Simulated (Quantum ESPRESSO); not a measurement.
# S K ELNES/XANES of CdS (Greenockite, P6_3mc) from DFT, part 2 of 3

Aim: the near-edge shape at the S K edge of CdS (Greenockite, P6_3mc), and what the core hole does to it.

Quantum ESPRESSO 7.5; X-ray absorption near-edge structure, plane-wave PAW PBE, one-electron final states by a Lanczos continued fraction.

So far. Step 2 (Ground state of the crystal): The mesh shows a gap of 1.19 eV, so the hole is first treated in a charged cell, without the excited electron. Step 3 (Spectrum without a core hole, S atom 3): Main maxima below 24 eV (height): 3.4 eV (1.34), 4.4 eV (1.79), 6.5 eV (1.92), 9.0 eV (0.98), 13.7 eV (1.23) and 15.2 eV (1.35). A K edge sees empty p states on the absorber.

The database entry behind the starting cell differs from later determinations by our own check (about 0.35 % long), so it need not match the best structure at ambient conditions.

### 6. The atom with a core hole

Level of this step: all-electron atom with a core hole and its PAW potential, PBE, scalar-relativistic (Quantum ESPRESSO).

The final state has one core electron fewer, so a PAW data set is made for an atom with that hole.

S.pbe-nl-kjpaw-1sch.ld1.in

```
&input
   title='S', zed=16., rel=1, iswitch=3, dft='PBE',
   config='1s1 2s2 2p6 3s2 3p5 3d-1'
/
&inputp
   file_pseudopw='S.pbe-nl-kjpaw-1sch.UPF', author='',
   lpaw=.true.,
   pseudotype=3,
   lloc=2,
   which_augfun='PSQ',
   rmatch_augfun_nc=.true.,
   nlcc=.true.,
   new_core_ps=.true.,
   rcore=1.5,
   tm=.true.,
   zval=7,
   lgipaw_reconstruction=.true., use_paw_as_gipaw=.true.
/
5
3S  1  0  2.00  0.00  1.50  1.70  0.0
3S  1  0  0.00  6.00  1.50  1.70  0.0
3P  2  1  5.00  0.00  1.50  1.70  0.0
3P  2  1  0.00  3.00  1.50  1.70  0.0
3D  3  2  0.00  1.50  1.60  1.60  0.0
```

Launch:

```console
ld1.x < S.pbe-nl-kjpaw-1sch.ld1.in > S.pbe-nl-kjpaw-1sch.ld1.out
```

Log:

```text
     [... banner and references ...]
PAW data will be used for GIPAW calculation
     --------------------------- All-electron run ----------------------------

     S
     scalar relativistic calculation

     atomic number is 16.00
     dft =PBE   lsd =0 sic =0 latt =0  beta=0.20 tr2=1.0E-14
     Exchange-correlation= PBE
                           (   1   4   3   4   0   0   0)
     mesh =1151 r(mesh) =  99.72449 a.u. xmin = -7.00 dx = 0.01250
     1 Ry =  13.60569312 eV, c = 137.03599908

     n l     nl                  e(Ry)          e(Ha)          e(eV)
     1 0     1S 1( 1.00)      -188.9384       -94.4692     -2570.6376
     2 0     2S 1( 2.00)       -17.8352        -8.9176      -242.6602
     2 1     2P 1( 6.00)       -14.1222        -7.0611      -192.1418
[...]
final scf error:  7.0E-15 reached in  30 iterations

     Etot =    -615.771924 Ry,    -307.885962 Ha,   -8378.003826 eV

     Ekin =     617.441821 Ry,     308.720910 Ha,    8400.723932 eV
     Encl =   -1503.460951 Ry,    -751.730475 Ha,  -20455.628317 eV
     Eh   =     312.880512 Ry,     156.440256 Ha,    4256.956224 eV
     Exc  =     -42.633305 Ry,     -21.316652 Ha,    -580.055664 eV

     normalization and overlap integrals

     s(1S/1S) =  1.000000  <r> =   0.0951  <r2> =    0.0121  r(max) =   0.0625
     s(1S/2S) = -0.001143
     s(1S/3S) = -0.000360
     s(2S/2S) =  1.000000  <r> =   0.4555  <r2> =    0.2464  r(max) =   0.3734
     s(2S/3S) = -0.000194
     s(2P/2P) =  1.000000  <r> =   0.4084  <r2> =    0.2076  r(max) =   0.3019
     s(2P/3P) = -0.000142
     s(3S/3S) =  1.000000  <r> =   1.5683  <r2> =    2.8636  r(max) =   1.3033
     s(3P/3P) =  1.000000  <r> =   1.8384  <r2> =    4.0762  r(max) =   1.4225

[...]
final scf error:  7.0E-15 reached in  30 iterations

     Etot =    -615.771924 Ry,    -307.885962 Ha,   -8378.003826 eV

     Ekin =     617.441821 Ry,     308.720910 Ha,    8400.723932 eV
     Encl =   -1503.460951 Ry,    -751.730475 Ha,  -20455.628317 eV
     Eh   =     312.880512 Ry,     156.440256 Ha,    4256.956224 eV
     Exc  =     -42.633305 Ry,     -21.316652 Ha,    -580.055664 eV

     normalization and overlap integrals

     s(1S/1S) =  1.000000  <r> =   0.0951  <r2> =    0.0121  r(max) =   0.0625
     s(1S/2S) = -0.001143
     s(1S/3S) = -0.000360
     s(2S/2S) =  1.000000  <r> =   0.4555  <r2> =    0.2464  r(max) =   0.3734
     s(2S/3S) = -0.000194
     s(2P/2P) =  1.000000  <r> =   0.4084  <r2> =    0.2076  r(max) =   0.3019
     s(2P/3P) = -0.000142
     s(3S/3S) =  1.000000  <r> =   1.5683  <r2> =    2.8636  r(max) =   1.3033
     s(3P/3P) =  1.000000  <r> =   1.8384  <r2> =    4.0762  r(max) =   1.4225

     ------------------------ End of All-electron run ------------------------

     ---------------------- Testing the pseudopotential ----------------------

     S
     scalar relativistic calculation

     atomic number is 16.00   valence charge is  7.00
     dft = SLA  PW   PBX  PBC   lsd =0 sic =0 latt =0  beta=0.20 tr2=1.0E-14
     mesh =1151 r(mesh) =  99.72449 xmin = -7.00 dx = 0.01250

     n l     nl             e AE (Ry)        e PS (Ry)    De AE-PS (Ry)
     1 0     3S   1( 2.00)       -1.45293       -1.45294        0.00001
     2 1     3P   1( 5.00)       -0.63990       -0.63991        0.00000

     eps = 4.5E-17  iter =  4

     Etot =    -615.771924 Ry,    -307.885962 Ha,   -8378.003826 eV
     Etotps =   -65.576861 Ry,     -32.788431 Ha,    -892.218648 eV

     Ekin =      37.510774 Ry,      18.755387 Ha,     510.360081 eV
     Encl =     -85.770702 Ry,     -42.885351 Ha,   -1166.969848 eV
     Ehrt =      25.316368 Ry,      12.658184 Ha,     344.446730 eV
     Ecxc =     -42.633301 Ry,     -21.316651 Ha,    -580.055610 eV
     (Ecc =      -0.188950 Ry,      -0.094475 Ha,      -2.570799 eV)

     ---------------------- End of pseudopotential test ----------------------
```

Run time: 0.67 s. Hardware: 1 MPI rank of Arm Neoverse V2, shared host; peak memory 0.12 GiB.

Removing the core electron and adding it to the valence shell costs the free atom 2480.6 eV.

### 7. Supercell with FCH, S atom 3

The holes are 7.2 Å apart. The excited electron is left out and a uniform background balances the charge.

scf.in

```
&control
   calculation='scf', prefix='x', pseudo_dir='../pp', outdir='tmp', tprnfor=.true.
/
&system
   ibrav=0, nat=12, ntyp=3, nbnd=58
   ecutwfc=44, ecutrho=560
   occupations='fixed'
   tot_charge=1
/
&electrons
   conv_thr=1.2e-07, electron_maxstep=120
   mixing_beta=0.5
/
ATOMIC_SPECIES
Cd 1.0 Cd.pbe-n-kjpaw.UPF
S0 1.0 S.pbe-nl-kjpaw-1sch.UPF
S 1.0 S.pbe-nl-kjpaw.UPF
CELL_PARAMETERS angstrom
  0.00000000 -7.18801085 0.00000000
  6.22500000 -3.59400543 0.00000000
  -2.07500000 3.59400543 6.73700000
ATOMIC_POSITIONS crystal
Cd   0.83333333 0.50000000 0.50000000
Cd   0.16666667 0.83333333 0.50000000
Cd   0.50000000 0.16666667 0.50000000
Cd   0.66666667 0.00000000 0.00000000
Cd   0.00000000 0.33333333 0.00000000
Cd   0.33333333 0.66666667 0.00000000
S0   0.95833333 0.62500000 0.87500000
S    0.29166667 0.95833333 0.87500000
S    0.62500000 0.29166667 0.87500000
S    0.79166667 0.12500000 0.37500000
S    0.12500000 0.45833333 0.37500000
S    0.45833333 0.79166667 0.37500000
K_POINTS automatic
3 3 3 0 0 0
```

Launch:

```console
OMP_NUM_THREADS=1 mpirun --oversubscribe --bind-to none -np 4 pw.x -nk 4 -in scf.in > scf.out
```

Log:

```text
     [... banner and references ...]
[banner, memory and clock lines left out]
using ibrav=0 with symmetry is DISCOURAGED, use correct ibrav instead

     G-vector sticks info

     bravais-lattice index     =            0
     lattice parameter (alat)  =      13.5834  a.u.
     unit-cell volume          =    2034.2823 (a.u.)^3
     number of atoms/cell      =           12
     number of atomic types    =            3
     number of electrons       =       108.00
     number of Kohn-Sham states=           58
     kinetic-energy cutoff     =      44.0000  Ry
     charge density cutoff     =     560.0000  Ry
     scf convergence threshold =      1.2E-07
     mixing beta               =       0.5000
     number of iterations used =            8  plain     mixing
     Exchange-correlation= SLA  PW   PBX  PBC
                           (   1   4   3   4   0   0   0)

     celldm(1)=  13.583372  celldm(2)=   0.000000  celldm(3)=   0.000000
     celldm(4)=   0.000000  celldm(5)=   0.000000  celldm(6)=   0.000000

     crystal axes: (cart. coord. in units of alat)
               a(1) = (   0.000000  -1.000000   0.000000 )
               a(2) = (   0.866025  -0.500000   0.000000 )
               a(3) = (  -0.288675   0.500000   0.937255 )

     reciprocal axes: (cart. coord. in units 2 pi/alat)
               b(1) = ( -0.577350 -1.000000  0.355648 )
               b(2) = (  1.154701  0.000000  0.355648 )
               b(3) = (  0.000000  0.000000  1.066945 )

     PseudoPot. #1 for Cd:     Pseudo is Projector augmented-wave + core cor, Zval = 12.0

     ../pp/S.pbe-nl-kjpaw-1sch.UPF
     Pseudo is Projector augmented-wave + core cor, Zval =  7.0
     Shape of augmentation charge: PSQ
[...]
iteration # 10     ecut=    44.00 Ry     beta= 0.50
     Davidson diagonalization with overlap
     ethr =  9.20E-10,  avg # of iterations =  6.0

     End of self-consistent calculation

          k = 0.0000 0.0000 0.0000 ( 10035 PWs)   bands (ev):

   -10.0977  -6.6363  -6.3126  -6.2909  -6.1265  -6.1265  -2.4784  -2.4784
    -2.4315  -2.1820  -2.1820  -2.0916  -2.0916  -2.0593  -2.0082  -2.0045
    -2.0045  -1.9475  -1.9475  -1.9108  -1.8824  -1.8824  -1.8560  -1.8559
    -1.7400  -1.6381  -1.6381  -1.5802  -1.4502  -1.4502  -1.4123  -1.4123
    -1.2139  -1.2116  -1.0161  -1.0161   0.3758   0.5142   0.5142   1.5813
     1.8009   2.3360   2.3360   2.9576   3.3601   3.3601   4.0792   4.0792
     4.3025   4.4783   4.4783   5.3132   5.4274   5.4274   6.4352   8.2349
     9.7666   9.7673

     [... bands of 5 further k-points ...]

     highest occupied, lowest unoccupied level (ev):     5.4274    6.4352

!    total energy              =   -2689.08054062 Ry
     total all-electron energy =    -71745.077830 Ry
     estimated scf accuracy    <       0.00000006 Ry

     The total energy is the sum of the following terms:
     one-electron contribution =    -224.04367792 Ry
     hartree contribution      =     200.83129215 Ry
     xc contribution           =    -168.50801373 Ry
     ewald contribution        =    -516.20893752 Ry
     one-center paw contrib.   =   -1981.15120360 Ry

     convergence has been achieved in  10 iterations

     Forces acting on atoms (cartesian axes, Ry/au):

     atom    1 type  1   force =     0.00000000    0.00000000   -0.05073581
     atom    2 type  1   force =    -0.00000000   -0.00000000   -0.00508760
     atom    3 type  1   force =     0.00000000    0.00000000   -0.00795578
[...]
atom   11 type  3   force =     0.00416261    0.00176553    0.00349662
     atom   12 type  3   force =    -0.00361029    0.00272216    0.00349662

     Total force =     0.090940     Total SCF correction =     0.000173

     XML data file, charge density, pseudopotentials, collected wavefunctions
```

It took 59 s on 4 MPI ranks; peak memory 0.65 GiB.

Energy with the hole: -976141.512 eV, cores included.

### 8. Spectrum with FCH, S atom 3

The Lanczos recursion gives the spectrum without computing empty bands; each polarisation needs a run of its own on the full k mesh. xe0 is set between filled and empty states, and states below it are cut. The file of filecore holds the core orbital, taken from the hole-free data set.

xspectra.in

```
&input_xspectra
   calculation='xanes_dipole', edge='K'
   prefix='x', outdir='tmp', xiabs=2, xe0=5.9313
   xonly_plot=.false., x_save_file='xanes.sav'
   xniter=3000, xcheck_conv=20, xerror=0.005
   xcoordcrys=.false., xepsilon(1)=1, xepsilon(2)=0, xepsilon(3)=0
/
&plot
   xnepoint=413, xemin=-10, xemax=45, terminator=.true., cut_occ_states=.true.
   xgamma=0.4
/
&pseudos
   filecore='../S.wfc'
/
&cut_occ
   cut_desmooth=0.1, cut_stepl=0.05, cut_stepu=0.05, cut_ierror=1e-5
/
4 4 4 0 0 0
```

xspectra_1.in, as its differences from xspectra.in of step 8:

```diff
@@ -5,3 +5,3 @@
    xniter=3000, xcheck_conv=20, xerror=0.005
-   xcoordcrys=.false., xepsilon(1)=1, xepsilon(2)=0, xepsilon(3)=0
+   xcoordcrys=.false., xepsilon(1)=0, xepsilon(2)=0, xepsilon(3)=1
 /
```

Launch:

```console
OMP_NUM_THREADS=1 mpirun --oversubscribe --bind-to none -np 4 xspectra.x -nk 4 -in xspectra.in > xspectra.out
```

Log:

```text
     [... banner and references ...]
Reading input_file

     calculation: xanes_dipole

     xepsilon  [cartesian coordinates]:   1.000000   0.000000   0.000000

     xonly_plot: FALSE
        => complete calculation: Lanczos + spectrum plot

     filecore (core-wavefunction file): ../S.wfc

     main plot parameters:
        cut_occ_states: TRUE
        gamma_mode:  constant
        -> using xgamma [eV]:  0.40
        xemin [eV]: -10.00
        xemax [eV]:  45.00
        xnepoint:  413
        xe0 [eV]:   5.931300 (energy zero read in input file)

     WARNING: variable ef_r is obsolete

                      Reading SCF save directory: x.save

     tmp/x.save/

     Exchange-correlation= PBE
                           (   1   4   3   4   0   0   0)

     G-vector sticks info

                           Getting the Fermi energy

     From SCF save directory:
        ehomo [eV]:    5.4274 (highest occupied level)
        elumo [eV]:    6.4352 (lowest occupied level)
        ef    [eV]:    5.4274

     -> ef (in eV) will be written in x_save_file

                           Energy zero of the spectrum

     -> ef will NOT be used as energy zero of the spectrum
       (because xe0 read in input file)

     G-vector sticks info

     bravais-lattice index     =            0
     lattice parameter (alat)  =      13.5834  a.u.
     unit-cell volume          =    2034.2823 (a.u.)^3
     number of atoms/cell      =           12
     number of atomic types    =            3
     number of electrons       =       108.00
     number of Kohn-Sham states=           58
     kinetic-energy cutoff     =      44.0000  Ry
     charge density cutoff     =     560.0000  Ry
     Exchange-correlation= PBE
                           (   1   4   3   4   0   0   0)

     celldm(1)=  13.583372  celldm(2)=   0.000000  celldm(3)=   0.000000
     celldm(4)=   0.000000  celldm(5)=   0.000000  celldm(6)=   0.000000

     crystal axes: (cart. coord. in units of alat)
               a(1) = (   0.000000  -1.000000   0.000000 )
               a(2) = (   0.866025  -0.500000   0.000000 )
               a(3) = (  -0.288675   0.500000   0.937255 )

     reciprocal axes: (cart. coord. in units 2 pi/alat)
               b(1) = ( -0.577350 -1.000000  0.355648 )
               b(2) = (  1.154701  0.000000  0.355648 )
               b(3) = (  0.000000  0.000000  1.066945 )

     PseudoPot. #1 for Cd:     Pseudo is Projector augmented-wave + core cor, Zval = 12.0

     ../pp/S.pbe-nl-kjpaw-1sch.UPF
     Pseudo is Projector augmented-wave + core cor, Zval =  7.0
     Shape of augmentation charge: PSQ
     Using radial grid of 1151 points,  4 beta functions with:
                l(1) =   0
                l(2) =   0
                l(3) =   1
                l(4) =   1
     Q(r) pseudized with 0 coefficients

     ../pp/S.pbe-nl-kjpaw.UPF
     Pseudo is Projector augmented-wave + core cor, Zval =  6.0
     Shape of augmentation charge: PSQ
     Using radial grid of 1151 points,  4 beta functions with:
                l(1) =   0
                l(2) =   0
                l(3) =   1
                l(4) =   1
     Q(r) pseudized with 0 coefficients

     atomic species   valence    mass     pseudopotential
     Cd               12.00     1.00000     Cd( 1.00)
     S0                7.00     1.00000     S ( 1.00)
     S                 6.00     1.00000     S ( 1.00)

      3 Sym. Ops. (no inversion) found

   Cartesian axes

     site n.     atom                  positions (alat units)
         1        Cd     tau(   1) = (   0.2886751  -0.8333333   0.4686276  )
         2        Cd     tau(   2) = (   0.5773503  -0.3333333   0.4686276  )
         3        Cd     tau(   3) = (   0.0000000  -0.3333333   0.4686276  )
         4        Cd     tau(   4) = (   0.0000000  -0.6666667   0.0000000  )
         5        Cd     tau(   5) = (   0.2886751  -0.1666667   0.0000000  )
         6        Cd     tau(   6) = (   0.5773503  -0.6666667   0.0000000  )
         7        S0     tau(   7) = (   0.2886751  -0.8333333   0.8200982  )
[...]
k(    3) = (   0.0000000   0.0000000   0.5334727), wk =   0.0312500
        k(    4) = (   0.0000000   0.0000000   0.8002090), wk =   0.0312500
        k(    5) = (   0.2886751   0.0000000   0.0889121), wk =   0.0312500
[...]
k(   62) = (   0.4330127  -0.7500000   0.8002090), wk =   0.0312500
        k(   63) = (   0.4330127  -0.7500000   1.0669454), wk =   0.0312500
        k(   64) = (   0.4330127  -0.7500000   1.3336817), wk =   0.0312500

     Dense  grid:   455261 G-vectors     FFT dimensions: ( 108, 108, 120)

     Smooth grid:    80249 G-vectors     FFT dimensions: (  60,  60,  64)

     The potential is recalculated from file :
     tmp/x.save/charge-density

     Starting wfcs are   78 atomic wfcs
     Checking if some PAW data can be deallocated...

               Reading core wavefunction file for the absorbing atom

     ../S.wfc successfully read

                              Attributing the PAW radii
                     for the absorbing atom [units: Bohr radius]

        PAW proj 1: r_paw(l= 0)= 2.55  (1.5*r_cut)
        PAW proj 2: r_paw(l= 0)= 2.55  (1.5*r_cut)
        PAW proj 3: r_paw(l= 1)= 2.55  (1.5*r_cut)
        PAW proj 4: r_paw(l= 1)= 2.55  (1.5*r_cut)

        NB: The calculation will not necessary use all these r_paw values.
            - For a edge in the electric-dipole approximation,
              only the r_paw(l=1) values are used.
            - For a K edge in the electric-quadrupole approximation,
              only the r_paw(l=2) values are used.

            - For a L2 or L3 edge in the electric-quadrupole approximation,

              all projectors (s, p and d) are used.

                          Starting XANES calculation
                     in the electric dipole approximation

     Method of calculation based on the Lanczos recursion algorithm
        - STEP 1: Construction of a kpoint-dependent Lanczos basis,
          in which the Hamiltonian is tridiagonal (each 'iter'
          corresponds to the calculation of one more Lanczos vector)
        - STEP 2: Calculation of the cross-section as a continued fraction
          averaged over the k-points.

     ... Begin STEP 1 ...

        Radial transition matrix element(s) used in the calculation of the
        initial vector of the Lanczos basis (|tilde{phi}_abs> normalized)
        | For PAW proj. (l=1) #1: radial matrix element =   0.019798495
        | For PAW proj. (l=1) #2: radial matrix element =   0.028095720

NB: the    16 k-point are not all listed below because npool=  4
        |-------------------------------------------------------------
        ! k-point #     1:  ( 0.0000,  0.0000,  0.0000),  0.0312,   1
        |-------------------------------------------------------------
 okvan= T
        |   Norm of the initial Lanczos vector: 0.18680819E-01
        |   Estimated error at iter     20:   1.00573025
        |   Estimated error at iter     40:   0.47010205
        |   Estimated error at iter     60:   0.09534240
        |   Estimated error at iter     80:   0.13052944
        |   Estimated error at iter    100:   0.12350633
[...]
!   => CONVERGED at iter    380 with error=  0.00372009
        |-------------------------------------------------------------
        ! k-point #     2:  ( 0.0000,  0.0000,  0.2667),  0.0312,   1
        |-------------------------------------------------------------
 okvan= T
        |   Norm of the initial Lanczos vector: 0.18681186E-01
[...]
!   => CONVERGED at iter    280 with error=  0.00359490
        |-------------------------------------------------------------
     [... 13 further k-points ...]
        ! k-point #    16:  ( 0.8660,  0.0000,  1.0669),  0.0312,   1
        |-------------------------------------------------------------
 okvan= T
        |   Norm of the initial Lanczos vector: 0.18680844E-01
[...]
|   Estimated error at iter    360:   0.00765077
        |   Estimated error at iter    380:   0.00878180
        |   Estimated error at iter    400:   0.01019614
        !   => CONVERGED at iter    420 with error=  0.00439766

     Results of STEP 1 successfully written in x_save_file
     x_save_file name:
     ->  xanes.sav
     x_save_file version:  2

     ... End STEP 1 ...

     ... Begin STEP 2 ...

     The spectrum is calculated using the following parameters:
        xe0 [eV]:    5.9313
        the occupied states are elimintate from the spectrum
        xemin [eV]: -10.00
        xemax [eV]:  45.00
        xnepoint:  413
        constant broadening parameter [eV]:    0.400
        Core level energy [eV]:  -2472.
         (from electron binding energy of neutral atoms in X-ray data booklet)

     Cross-section successfully written in xanes.dat

     ... End STEP 2 ...

                                END JOB XSpectra
```

Run time: 2.5 min. Hardware: 4 MPI ranks; peak memory 0.54 GiB.

The S K spectrum, S atom 3, full core hole (charged cell) (energy from the lowest empty level; intensity scaled to a mean of 1 over the first 20 eV; the points at xe0, where the cut of filled states can leave a spike, are interpolated; polarised curves are means over the symmetry-equivalent atoms):

```tsv
E (eV)	isotropic	ε ⊥ c	ε ∥ c
-2.00	0.05	0.05	0.05
-1.25	0.06	0.06	0.06
-0.50	0.09	0.09	0.09
0.25	0.14	0.15	0.14
1.00	0.33	0.34	0.31
1.75	0.75	0.76	0.72
2.50	1.64	1.63	1.67
3.25	1.63	1.61	1.68
4.00	1.50	1.54	1.43
4.75	1.58	1.67	1.39
5.50	1.33	1.28	1.44
6.25	1.62	1.47	1.94
7.00	1.21	1.18	1.29
7.75	0.78	0.86	0.61
8.50	0.80	0.92	0.54
9.25	0.86	0.89	0.79
10.00	0.59	0.53	0.71
10.75	0.60	0.51	0.79
11.50	0.70	0.64	0.81
12.25	0.90	0.89	0.93
13.00	1.16	1.18	1.12
13.75	1.38	1.42	1.29
14.50	1.19	1.26	1.04
15.25	1.13	1.17	1.06
16.00	1.03	0.99	1.11
16.75	0.93	0.84	1.12
17.50	0.88	0.90	0.83
18.25	0.73	0.71	0.77
19.00	0.73	0.71	0.75
19.75	0.70	0.77	0.56
20.50	0.80	0.88	0.64
21.25	0.78	0.79	0.77
22.00	0.96	1.00	0.90
22.75	1.14	1.11	1.21
23.50	1.18	1.08	1.38
24.25	1.22	1.24	1.17
25.00	1.41	1.40	1.43
25.75	1.40	1.44	1.32
26.50	1.23	1.26	1.19
27.25	1.11	1.10	1.12
28.00	1.03	0.93	1.23
28.75	1.00	0.92	1.18
29.50	1.14	1.10	1.22
30.25	1.16	1.17	1.15
31.00	1.24	1.34	1.05
31.75	1.05	1.07	1.01
```

Main maxima below 24 eV (height): 2.8 eV (1.76), 4.3 eV (1.79), 6.0 eV (1.64), 9.0 eV (0.88), 13.8 eV (1.38) and 20.5 eV (0.80). 

The hole costs E(hole) − E(ground) = 2476.40 eV, and the lowest empty level of the hole cell lies at 6.44 eV, which puts the zero at 2482.83 eV. One term is added: -16.94 eV, since the hole is spin-paired here and a spin-polarised one costs that much less in the free atom (computed apart). The photon energy is then 2465.89 eV. The functional and the charged cell's background leave an error of a few eV in such absolute values.

[end of part 2 of 3]

[Banner, clock and machine lines of the logs are left out without a mark of their own.]

[Logs are printed without paths, hosts, clocks, repeated set-up lines and the standing remarks that a program may print on its own settings, such as how far it seeks lower states.]

[Hosts, paths, dates, database ids (printed as entryN), source tags and the programs' standing remarks are cut or masked in the printed files.]

[Lists of maxima count a maximum above −3 eV only where it reaches 4 % of the highest in the window and stands out from its surroundings by 2 % of it (1.5 % where it reaches 55 %); shoulders and weaker maxima are passed over, and of the rest the first, up to two pre-edge ones and the few strongest are named.]
